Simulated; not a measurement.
Theory: DFT PBE, scalar-relativistic, plane waves, PAW. Cutoff 420 eV, Γ-centred meshes of about 0.25 Å⁻¹ or finer for metals and 0.3 Å⁻¹ for insulators (2π included), Gaussian smearing. No spin polarisation.

All energies are static (0 K, no zero-point motion).

Compare these two cells of Zn4O, each relaxed at this level.

A.

```xyz
5
Lattice="4.5901 0.0000 0.0000 -2.2951 3.9751 0.0000 0.0000 0.0000 5.3430" Properties=species:S:1:pos:R:3 pbc="T T T"
Zn    1.5985    0.0000    3.4692
Zn   -0.7992    1.3843    3.4692
Zn    1.4958    2.5908    3.4692
Zn    0.0000    0.0000    1.3505
O     0.0000    0.0000    4.8265
```

B.

```xyz
5
Lattice="4.1665 0.0000 0.0000 0.0000 4.1665 0.0000 0.0000 0.0000 4.1665" Properties=species:S:1:pos:R:3 pbc="T T T"
Zn    1.1528    1.1528    1.1528
Zn    3.0138    3.0138    1.1528
Zn    1.1528    3.0138    3.0138
Zn    3.0138    1.1528    3.0138
O     0.0000    0.0000    0.0000
```

Question: Which form is favoured at zero pressure, and by what margin per atom?

Answer: B is lower, by 59 meV/atom. A has space group P31m (No. 157), 19.5 Å³/atom and no gap on its mesh; B has space group P-43m (No. 215), 14.5 Å³/atom and no gap. Counting Zn atoms around O (those within 1.25 times the shortest such distance or 1.15 times the sum of covalent radii, 1.27 where that leaves under three; a plus sign parts nearer from farther groups), A has O 1+3 and B has O 4. The denser one is the lower, and pressure would at first widen the difference. In A, around Zn on a site of symmetry m lie 1 O at 2.10 Å and 7 Zn at 2.59–2.77 Å; around Zn on a site of symmetry 3m lie 1 O at 1.87 Å and 3 Zn at 2.65 Å; O has 1 Zn at 1.87 Å and 3 Zn at 2.10 Å. In B, Zn has 1 O at 2.00 Å, 3 Zn at 2.63 Å and 6 Zn at 2.96 Å; O has 4 Zn at 2.00 Å. Both come from trial cells of a structure search, whose lowest cell (P3m1, 14.5 Å³/atom) lies 81 meV/atom below the lower of the two.

Trial moments fell under 0.15 μB along the way in P31m and P-43m; another start might hold them. Cells relaxed within their symmetry can be saddle points. Some structure types and database cells were kept out of the candidates from the start, so a known form may be missing.

Wall times with 5 atoms in the input, where recorded: PBE single point (4 runs), 4.2 to 16 s each; PBE cell relaxation (3 runs), 17 to 72 s each. They ran on one thread of Intel Xeon 6975P-C (Granite Rapids). Launch command: `dft run input.yaml --threads 1 --pin off --max-ram 2560MiB --backend cpu --events-out ev --progress --plain --runs-dir out`. Each time covers all that its run computed. The hosts were shared with other jobs. The program was a development build.
